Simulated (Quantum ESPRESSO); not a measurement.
# GaN, zinc blende or diamond type, strained in the (001) plane, stepped through biaxial strain in the plane, part 4 of 5

What law, if any, do the results for GaN, zinc blende or diamond type, strained in the (001) plane follow against biaxial strain in the plane?

Quantum ESPRESSO 7.5; plane-wave DFT, PBE, GBRV ultrasoft pseudopotentials.

So far. Step 2 (Variable-cell relaxation of the reference):  The last row is no step: it is a fresh SCF in the final cell with a new plane-wave basis, +0 meV from the row before. Step 3 (Relaxing cell and ions, -4 %):  The last row is no step: it is a fresh SCF in the final cell with a new plane-wave basis, -6 meV from the row before.

**6. Relaxing cell and ions, -3 %**

File m1.relax.in:

```
&control
  prefix = 'm1.relax'
  outdir = './out'
  pseudo_dir = './pseudo'
  nstep = 40
  forc_conv_thr = 0.001
  calculation = 'vc-relax'
/
&system
  ibrav = 0
  nat = 4
  ntyp = 2
  ecutwfc = 50
  ecutrho = 250
  occupations = 'fixed'
/
&electrons
  conv_thr = 1e-10
  mixing_beta = 0.6
  electron_maxstep = 120
/
&ions
/
&cell
  cell_dofree = 'z'
  press_conv_thr = 0.3
/
ATOMIC_SPECIES
  Ga  69.7230  ga_pbe_v1.4.uspp.F.UPF
  N   14.0070  n_pbe_v1.2.uspp.F.UPF
CELL_PARAMETERS angstrom
  3.11996732617000 0.00000000000000 0.00000000000000
  0.00000000000000 3.11996732617000 0.00000000000000
  0.00000000000000 0.00000000000000 4.54863328700000
ATOMIC_POSITIONS crystal
  Ga  0.000000000000 0.000000000000 0.000000000000
  N   0.500000000000 0.000000000000 0.250000009900
  Ga  0.500000000000 0.500000000000 0.500000000000
  N   0.000000000000 0.500000000000 0.749999990100
K_POINTS automatic
  8 8 6 0 0 0
```

Run with:

```console
> OMP_NUM_THREADS=1 mpirun -n 4 pw.x -nk 4 -in m1.relax.in > m1.relax.out
```

Log:

```text
[banner, memory and clock lines left out]
Program PWSCF v.7.5 starts
[...]
Message from routine setup:
[...]
number of electrons       =        48.00
     number of Kohn-Sham states=           24
     kinetic-energy cutoff     =      50.0000  Ry
     charge density cutoff     =     250.0000  Ry
[...]
number of k points=    60
[...]
Dense  grid:    19915 G-vectors     FFT dimensions: (  30,  30,  45)
[...]
Starting wfcs are   32 randomized atomic wfcs
[...]
estimated scf accuracy    <       9.82094543 Ry
[...]
estimated scf accuracy    <       5.23934227 Ry
[...]
estimated scf accuracy    <       0.23752157 Ry
[...]
estimated scf accuracy    <       0.02726306 Ry
[...]
estimated scf accuracy    <       0.00179166 Ry
[...]
estimated scf accuracy    <       0.00146368 Ry
[...]
estimated scf accuracy    <       0.00005162 Ry
[...]
estimated scf accuracy    <       0.00001364 Ry
[...]
estimated scf accuracy    <       0.00000116 Ry
[...]
estimated scf accuracy    <       0.00000001 Ry
[...]
estimated scf accuracy    <       0.00000001 Ry
[...]
estimated scf accuracy    <          6.7E-10 Ry
[...]
highest occupied level (ev):    11.4346
!    total energy              =    -871.09232991 Ry
     estimated scf accuracy    <          8.7E-11 Ry
[...]
one-electron contribution =    -665.99591403 Ry
     hartree contribution      =     359.58557822 Ry
     xc contribution           =    -108.25474073 Ry
     ewald contribution        =    -456.42725337 Ry
     convergence has been achieved in  13 iterations
[...]
Total force =     0.000000     Total SCF correction =     0.000000
[...]
estimated scf accuracy    <       0.00013103 Ry
[...]
estimated scf accuracy    <       0.00002973 Ry
[...]
estimated scf accuracy    <       0.00000152 Ry
[...]
estimated scf accuracy    <       0.00000021 Ry
[...]
estimated scf accuracy    <       0.00000002 Ry
[...]
estimated scf accuracy    <       0.00000002 Ry
[...]
estimated scf accuracy    <          5.6E-10 Ry
[...]
estimated scf accuracy    <          1.9E-10 Ry
[...]
highest occupied level (ev):    11.1947
!    total energy              =    -871.09455260 Ry
     estimated scf accuracy    <          8.6E-11 Ry
[...]
one-electron contribution =    -669.90381674 Ry
     hartree contribution      =     361.07002006 Ry
     xc contribution           =    -108.20768414 Ry
     ewald contribution        =    -454.05307178 Ry
     convergence has been achieved in   9 iterations
[...]
Total force =     0.000000     Total SCF correction =     0.000000
[...]
estimated scf accuracy    <       0.00008749 Ry
[...]
estimated scf accuracy    <       0.00002071 Ry
[...]
estimated scf accuracy    <       0.00000104 Ry
[...]
estimated scf accuracy    <       0.00000015 Ry
[...]
estimated scf accuracy    <       0.00000002 Ry
[...]
estimated scf accuracy    <       0.00000002 Ry
[...]
estimated scf accuracy    <          5.4E-10 Ry
[...]
estimated scf accuracy    <          1.5E-10 Ry
[...]
estimated scf accuracy    <          7.9E-11 Ry
[...]
estimated scf accuracy    <          1.1E-11 Ry
[...]
highest occupied level (ev):    11.0051
!    total energy              =    -871.09513517 Ry
     estimated scf accuracy    <          8.6E-14 Ry
[...]
one-electron contribution =    -673.02409608 Ry
     hartree contribution      =     362.25416155 Ry
     xc contribution           =    -108.16969858 Ry
     ewald contribution        =    -452.15550206 Ry
     convergence has been achieved in  11 iterations
[...]
Total force =     0.000000     Total SCF correction =     0.000000
[...]
estimated scf accuracy    <       0.00000009 Ry
[...]
estimated scf accuracy    <       0.00000002 Ry
[...]
estimated scf accuracy    <          1.0E-09 Ry
[...]
estimated scf accuracy    <          1.6E-10 Ry
[...]
estimated scf accuracy    <          1.5E-11 Ry
[...]
estimated scf accuracy    <          1.7E-11 Ry
[...]
highest occupied level (ev):    10.9992
!    total energy              =    -871.09513573 Ry
     estimated scf accuracy    <          7.1E-13 Ry
[...]
one-electron contribution =    -673.12175621 Ry
     hartree contribution      =     362.29120504 Ry
     xc contribution           =    -108.16850369 Ry
     ewald contribution        =    -452.09608087 Ry
     convergence has been achieved in   7 iterations
[...]
Total force =     0.000000     Total SCF correction =     0.000000
[...]
number of electrons       =        48.00
     number of Kohn-Sham states=           24
     kinetic-energy cutoff     =      50.0000  Ry
     charge density cutoff     =     250.0000  Ry
[...]
number of k points=    60
[...]
Dense  grid:    20485 G-vectors     FFT dimensions: (  30,  30,  45)
[...]
Starting wfcs are   32 randomized atomic wfcs
[...]
estimated scf accuracy    <      11.29972240 Ry
[...]
estimated scf accuracy    <       6.68758059 Ry
[...]
estimated scf accuracy    <       0.38644218 Ry
[...]
estimated scf accuracy    <       0.06558443 Ry
[...]
estimated scf accuracy    <       0.00325146 Ry
[...]
estimated scf accuracy    <       0.00400274 Ry
[...]
estimated scf accuracy    <       0.00012736 Ry
[...]
estimated scf accuracy    <       0.00001556 Ry
[...]
estimated scf accuracy    <       0.00000033 Ry
[...]
estimated scf accuracy    <       0.00000013 Ry
[...]
estimated scf accuracy    <       0.00000004 Ry
[...]
estimated scf accuracy    <          4.7E-10 Ry
[...]
estimated scf accuracy    <          5.9E-11 Ry
[...]
estimated scf accuracy    <          1.1E-12 Ry
[...]
```

The job ended after 1.9 min (4 MPI ranks of Intel Xeon at 2.70GHz, shared host; peak memory 0.36 GiB; 7.4 min of CPU time).

The steps of the relaxation:

```csv
step,energy less that of the first step (eV),largest force (eV/Å),volume (Å³)
1,0.0000,0.0000,44.28
2,-0.0302,0.0000,44.99
3,-0.0382,0.0000,45.57
4,-0.0382,0.0000,45.59
5,-0.0423,0.0000,45.59
```

```csv
"conventional cell, symmetrised",before,after,change
a (Å),3.120,3.120,-0.0 %
b (Å),3.120,3.120,-0.0 %
c (Å),4.549,4.683,+3.0 %
volume (Å³/atom),11.07,11.40,+3.0 %
```

Final coordinates:

```xyz
4
Lattice="3.1200 0.0000 0.0000 0.0000 3.1200 0.0000 0.0000 0.0000 4.6832" Properties=species:S:1:pos:R:3 pbc="T T T"
Ga    0.0000    0.0000    0.0000
N     1.5600    0.0000    1.1708
Ga    1.5600    1.5600    2.3416
N     0.0000    1.5600    3.5124
```

 The last row is no step: it is a fresh SCF in the final cell with a new plane-wave basis, -4 meV from the row before.

Read from the output:

- free energy: -11851.8573 eV
- valence top, on the run's zero: 11.00 eV

**7. Ground state, -3 %**

File m1.scf.in:

```
&control
  prefix = 'm1.scf'
  outdir = './out'
  pseudo_dir = './pseudo'
  calculation = 'scf'
  tprnfor = .true.
/
&system
  ibrav = 0
  nat = 4
  ntyp = 2
  ecutwfc = 40
  ecutrho = 200
  occupations = 'fixed'
  nbnd = 28
/
&electrons
  conv_thr = 1e-09
  mixing_beta = 0.6
  electron_maxstep = 120
/
ATOMIC_SPECIES
  Ga  69.7230  ga_pbe_v1.4.uspp.F.UPF
  N   14.0070  n_pbe_v1.2.uspp.F.UPF
CELL_PARAMETERS angstrom
  3.11996732600000 0.00000000000000 0.00000000000000
  0.00000000000000 3.11996732600000 0.00000000000000
  0.00000000000000 0.00000000000000 4.68321903500000
ATOMIC_POSITIONS crystal
  Ga  0.000000000000 0.000000000000 0.000000000000
  N   0.500000000000 0.000000000000 0.250000039300
  Ga  0.500000000000 0.500000000000 0.500000000000
  N   0.000000000000 0.500000000000 0.749999960700
K_POINTS automatic
  8 8 6 0 0 0
```

Run with:

```console
> OMP_NUM_THREADS=1 mpirun -n 4 pw.x -nk 4 -in m1.scf.in > m1.scf.out
```

Log:

```text
[banner, memory and clock lines left out]
Program PWSCF v.7.5 starts
[...]
Message from routine setup:
[...]
number of electrons       =        48.00
     number of Kohn-Sham states=           28
     kinetic-energy cutoff     =      40.0000  Ry
     charge density cutoff     =     200.0000  Ry
[...]
number of k points=    60
[...]
Dense  grid:    14719 G-vectors     FFT dimensions: (  27,  27,  40)
[...]
Starting wfcs are   32 randomized atomic wfcs
[...]
estimated scf accuracy    <      10.16510843 Ry
[...]
estimated scf accuracy    <       5.80860664 Ry
[...]
estimated scf accuracy    <       0.26434632 Ry
[...]
estimated scf accuracy    <       0.05589631 Ry
[...]
estimated scf accuracy    <       0.00247533 Ry
[...]
estimated scf accuracy    <       0.00023475 Ry
[...]
estimated scf accuracy    <       0.00001341 Ry
[...]
estimated scf accuracy    <       0.00000091 Ry
[...]
estimated scf accuracy    <       0.00000002 Ry
[...]
estimated scf accuracy    <          4.4E-09 Ry
[...]
highest occupied, lowest unoccupied level (ev):    11.0004   12.6512
!    total energy              =    -871.08962942 Ry
     estimated scf accuracy    <          4.1E-11 Ry
[...]
one-electron contribution =    -673.12574132 Ry
     hartree contribution      =     362.30268504 Ry
     xc contribution           =    -108.17049226 Ry
     ewald contribution        =    -452.09608089 Ry
     convergence has been achieved in  11 iterations
[...]
Total force =     0.000000     Total SCF correction =     0.000004
[...]
```

Wall time 19 s (4 MPI ranks); peak memory 0.31 GiB; 74 s of CPU time.

Numbers from this step:

```
free energy                          : -11851.7782 eV
conduction bottom, on the run's zero : 12.65 eV
gap by band count                    : 1.651 eV
```

**8. Complex band structure, -3 %**

File m1.cbs.in:

```
&inputcond
  outdir = './out'
  prefixl = 'm1.scf'
  band_file = 'm1.cbs'
  ikind = 0
  ewind = 4.0
  epsproj = 1e-05
  nz1 = 7
  energy0 = 4.5
  denergy = -0.1
/
3
  0.00000000 0.00000000 1.00000000
  0.50000000 0.00000000 1.00000000
  0.50000000 0.50000000 1.00000000
56
```

Run with:

```console
> OMP_NUM_THREADS=1 mpirun -n 4 pwcond.x -in m1.cbs.in > m1.cbs.out
```

Log:

```text
[banner, memory and clock lines left out]
Program PWCOND v.7.5 starts
[citation notice left out]

[...]
./out/m1.scf.save/

     IMPORTANT: XC functional enforced from input :
     Exchange-correlation= PBE
                           (   1   4   3   4   0   0   0)
     Any further DFT definition will be discarded
     Please, verify this is what you really want

     Check: negative core charge=   -0.000002
     Reading collected, re-writing distributed wavefunctions

===== INPUT FILE containing the left lead =====

     GEOMETRY:

[...]
Left moving states:
   k1(2pi/a)   k2(2pi/a)   E-Ef (eV)
  -0.4035520   0.0000000   4.4000000
  -0.4967936  -0.0000000   4.4000000
[... further energies and points left out ...]
---  E-Ef =   -0.9000000  k =    0.5000000   0.5000000
---  ie =         55  ik =          3
 Nchannels of the left tip =            0
 Right moving states:
   k1(2pi/a)   k2(2pi/a)   E-Ef (eV)
 Left moving states:
   k1(2pi/a)   k2(2pi/a)   E-Ef (eV)

---  E-Ef =   -1.0000000  k =    0.5000000   0.5000000
---  ie =         56  ik =          3
 Nchannels of the left tip =            0
 Right moving states:
   k1(2pi/a)   k2(2pi/a)   E-Ef (eV)
 Left moving states:
   k1(2pi/a)   k2(2pi/a)   E-Ef (eV)

[...]
```

It took 2.2 min on 4 MPI ranks; peak memory 0.26 GiB; 8.6 min of CPU time.

K across = (0, 0) in the cell's reciprocal vectors; values within 0.0025 1/Å of each other count once, columns are sorted by size at each energy, a dash where no further value was kept. The Im kz of the slowest decaying states by energy, zero at the highest filled level of the SCF mesh:

```csv
energy (eV),decay 1 (Å⁻¹),decay 2 (Å⁻¹),decay 3 (Å⁻¹)
-1.00,1.00,1.78,1.88
-0.70,0.961,1.78,1.86
-0.50,0.934,1.77,1.85
-0.20,0.069,0.894,1.76
0.00,0.108,0.867,1.76
0.30,0.136,0.252,0.827
0.60,0.146,0.347,0.786
0.80,0.145,0.393,0.758
1.10,0.131,0.449,0.715
1.40,0.098,0.492,0.67
1.60,0.046,0.517,0.639
1.90,0.548,0.59,1.51
2.10,0.554,0.566,1.46
2.40,0.497,0.588,1.40
2.70,0.43,0.607,1.34
2.90,0.379,0.618,1.31
3.20,0.282,0.632,1.25
3.50,0.107,0.643,1.20
3.70,0.649,1.17,1.61
4.00,0.656,1.12,1.59
4.20,0.659,1.08,1.58
4.50,0.072,0.663,1.03
```

**9. Variable-cell relaxation, 3 %**

File m7.relax.in:

```
&control
  prefix = 'm7.relax'
  outdir = './out'
  pseudo_dir = './pseudo'
  nstep = 40
  forc_conv_thr = 0.001
  calculation = 'vc-relax'
/
&system
  ibrav = 0
  nat = 4
  ntyp = 2
  ecutwfc = 50
  ecutrho = 250
  occupations = 'fixed'
/
&electrons
  conv_thr = 1e-10
  mixing_beta = 0.6
  electron_maxstep = 120
/
&ions
/
&cell
  cell_dofree = 'z'
  press_conv_thr = 0.3
/
ATOMIC_SPECIES
  Ga  69.7230  ga_pbe_v1.4.uspp.F.UPF
  N   14.0070  n_pbe_v1.2.uspp.F.UPF
CELL_PARAMETERS angstrom
  3.31295499583000 0.00000000000000 0.00000000000000
  0.00000000000000 3.31295499583000 0.00000000000000
  0.00000000000000 0.00000000000000 4.54863328700000
ATOMIC_POSITIONS crystal
  Ga  0.000000000000 0.000000000000 0.000000000000
  N   0.500000000000 0.000000000000 0.250000009900
  Ga  0.500000000000 0.500000000000 0.500000000000
  N   0.000000000000 0.500000000000 0.749999990100
K_POINTS automatic
  8 8 6 0 0 0
```

Run with:

```console
> OMP_NUM_THREADS=1 mpirun -n 4 pw.x -nk 4 -in m7.relax.in > m7.relax.out
```

Log:

```text
[banner, memory and clock lines left out]
Program PWSCF v.7.5 starts
[...]
Message from routine setup:
[...]
number of electrons       =        48.00
     number of Kohn-Sham states=           24
     kinetic-energy cutoff     =      50.0000  Ry
     charge density cutoff     =     250.0000  Ry
[...]
number of k points=    60
[...]
Dense  grid:    22491 G-vectors     FFT dimensions: (  32,  32,  45)
[...]
Starting wfcs are   32 randomized atomic wfcs
[...]
estimated scf accuracy    <       9.99931946 Ry
[...]
estimated scf accuracy    <       5.85737884 Ry
[...]
estimated scf accuracy    <       0.25645444 Ry
[...]
estimated scf accuracy    <       0.03017614 Ry
[...]
estimated scf accuracy    <       0.00453315 Ry
[...]
estimated scf accuracy    <       0.00453938 Ry
[...]
estimated scf accuracy    <       0.00020083 Ry
[...]
estimated scf accuracy    <       0.00002746 Ry
[...]
estimated scf accuracy    <       0.00000165 Ry
[...]
estimated scf accuracy    <       0.00000010 Ry
[...]
estimated scf accuracy    <          1.1E-09 Ry
[...]
estimated scf accuracy    <          1.4E-10 Ry
[...]
estimated scf accuracy    <          1.0E-10 Ry
[...]
highest occupied level (ev):     9.5529
!    total energy              =    -871.09442178 Ry
     estimated scf accuracy    <          2.2E-12 Ry
[...]
one-electron contribution =    -695.69121617 Ry
     hartree contribution      =     371.04884902 Ry
     xc contribution           =    -107.92741078 Ry
     ewald contribution        =    -438.52464385 Ry
     convergence has been achieved in  14 iterations
[...]
Total force =     0.000000     Total SCF correction =     0.000000
[...]
estimated scf accuracy    <       0.00005092 Ry
[...]
estimated scf accuracy    <       0.00001262 Ry
[...]
estimated scf accuracy    <       0.00000087 Ry
[...]
estimated scf accuracy    <       0.00000012 Ry
[...]
estimated scf accuracy    <       0.00000002 Ry
[...]
estimated scf accuracy    <       0.00000001 Ry
[...]
estimated scf accuracy    <          2.8E-10 Ry
[...]
highest occupied level (ev):     9.7555
!    total energy              =    -871.09586272 Ry
     estimated scf accuracy    <          6.5E-11 Ry
[...]
one-electron contribution =    -692.84248492 Ry
     hartree contribution      =     369.93229102 Ry
     xc contribution           =    -107.95617601 Ry
     ewald contribution        =    -440.22949281 Ry
     convergence has been achieved in   8 iterations
[...]
Total force =     0.000000     Total SCF correction =     0.000000
[...]
estimated scf accuracy    <       0.00006119 Ry
[...]
estimated scf accuracy    <       0.00001429 Ry
[...]
estimated scf accuracy    <       0.00000103 Ry
[...]
estimated scf accuracy    <       0.00000013 Ry
[...]
estimated scf accuracy    <       0.00000002 Ry
[...]
estimated scf accuracy    <       0.00000001 Ry
[...]
estimated scf accuracy    <          2.3E-10 Ry
[...]
estimated scf accuracy    <          5.9E-11 Ry
[...]
estimated scf accuracy    <          1.4E-11 Ry
[...]
estimated scf accuracy    <          8.7E-12 Ry
[...]
highest occupied level (ev):     9.9824
!    total energy              =    -871.09673039 Ry
     estimated scf accuracy    <          9.6E-13 Ry
[...]
one-electron contribution =    -689.63767209 Ry
     hartree contribution      =     368.67528485 Ry
     xc contribution           =    -107.98817301 Ry
     ewald contribution        =    -442.14617013 Ry
     convergence has been achieved in  11 iterations
[...]
Total force =     0.000000     Total SCF correction =     0.000000
[...]
estimated scf accuracy    <       0.00002467 Ry
[...]
estimated scf accuracy    <       0.00000590 Ry
[...]
estimated scf accuracy    <       0.00000047 Ry
[...]
estimated scf accuracy    <       0.00000005 Ry
[...]
estimated scf accuracy    <          5.8E-09 Ry
[...]
estimated scf accuracy    <          5.6E-09 Ry
[...]
estimated scf accuracy    <          6.6E-11 Ry
[...]
estimated scf accuracy    <          1.1E-11 Ry
[...]
highest occupied level (ev):    10.1305
!    total energy              =    -871.09688566 Ry
     estimated scf accuracy    <          4.3E-13 Ry
[...]
one-electron contribution =    -687.53782840 Ry
     hartree contribution      =     367.85115324 Ry
     xc contribution           =    -108.00894088 Ry
     ewald contribution        =    -443.40126962 Ry
     convergence has been achieved in   9 iterations
[...]
Total force =     0.000000     Total SCF correction =     0.000000
[...]
estimated scf accuracy    <          2.9E-09 Ry
[...]
estimated scf accuracy    <          7.0E-10 Ry
[...]
estimated scf accuracy    <          4.8E-11 Ry
[...]
estimated scf accuracy    <          6.3E-12 Ry
[...]
```

Run time: 74 s. Hardware: 4 MPI ranks; peak memory 0.37 GiB.

Step by step:

```csv
step,energy less that of the first step (eV),largest force (eV/Å),volume (Å³)
1,0.0000,0.0000,49.92
2,-0.0196,0.0000,49.36
3,-0.0314,0.0000,48.73
4,-0.0335,0.0000,48.33
5,-0.0335,0.0000,48.33
6,-0.0304,0.0000,48.33
```

```csv
"conventional cell, symmetrised",before,after,change
a (Å),3.313,3.313,+0.0 %
b (Å),3.313,3.313,+0.0 %
c (Å),4.549,4.404,-3.2 %
volume (Å³/atom),12.48,12.08,-3.2 %
```

The relaxed structure:

```cif
data_structure
_symmetry_space_group_name_H-M 'P 1'
_symmetry_Int_Tables_number 1
_cell_length_a 3.3130
_cell_length_b 3.3130
_cell_length_c 4.4036
_cell_angle_alpha 90.000
_cell_angle_beta 90.000
_cell_angle_gamma 90.000
_cell_volume 48.33
loop_
_atom_site_label
_atom_site_type_symbol
_atom_site_fract_x
_atom_site_fract_y
_atom_site_fract_z
_atom_site_occupancy
Ga1 Ga 0.00000 0.00000 0.00000 1
N2 N 0.50000 0.00000 0.25000 1
Ga3 Ga 0.50000 0.50000 0.50000 1
N4 N 0.00000 0.50000 0.75000 1
```

 The last row is no step: it is a fresh SCF in the final cell with a new plane-wave basis, +3 meV from the row before.

This step gave:

| Quantity | Value |
| --- | --- |
| free energy | -11851.8737 eV |
| valence top, on the run's zero | 10.13 eV |

[end of part 4 of 5]

[Logs are printed without paths, hosts, clocks, repeated set-up lines and the standing remarks that a program may print on its own settings, such as how far it seeks lower states.]

[Hosts, paths, dates, database ids (printed as entryN), source tags and the programs' standing remarks are cut or masked in the printed files.]

[Maps of the electrostatic potential energy from the unnamed code leave out the sawtooth potential of an applied field or a dipole correction, so their vacuum need not be flat; planar profiles and work functions include it.]
